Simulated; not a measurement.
**Ga5Sb3As2: balancing the decomposition**

Level of theory: DFT PBE, scalar-relativistic, plane waves, PAW. All cells share a 420 eV cutoff and Γ-centred k meshes spaced at most about 0.3 Å⁻¹ (about 0.25 or finer for metals, 2π included). No spin polarisation.

Formation energies are uncorrected and refer to the elements' standard structures at the same level.

All energies are static (0 K, no zero-point motion). For metals, differences of a few meV/atom aren't resolved. Spin–orbit coupling, which can matter for Sb, is left out. The reference form of As is held partly by dispersion forces, which this level lacks.

A trial structure of Ga5Sb3As2 (reached from: Sb and As ordered on zinc blende sites; relaxed: space group I-4m2 (No. 119), a = 4.266 Å, c = 30.112 Å) has a formation energy of -0.216 eV/atom. At its composition the lowest mixture among the elements and 8 reference phases computed alike (others may be missing) consists of these:

| phase | source | ΔE_f (eV/atom) |
| --- | --- | --- |
| GaAs (F-43m) | COD | -0.352 |
| GaSb (F-43m) | COD | -0.166 |

**Question.** Write the balanced decomposition and find its energy per atom, per formula unit and per mole of formula units.

**Answer.** Balancing Ga, Sb and As gives Ga5Sb3As2 → 2 GaAs + 3 GaSb. The left side holds 10 atoms, and the products take 4/10 (GaAs) and 6/10 (GaSb) of them. The mixture therefore lies at 4/10 × (-0.352) + 6/10 × (-0.166) = -0.240 eV/atom. The reaction energy is -0.240 − (-0.216) = -0.024 eV/atom. Times 10 atoms that is -0.240 eV per Ga5Sb3As2, and times 96.485 it is -23 kJ per mole of Ga5Sb3As2. Decomposition is downhill, so the trial structure is unstable against this mixture. A margin this small is within the errors of the functional.
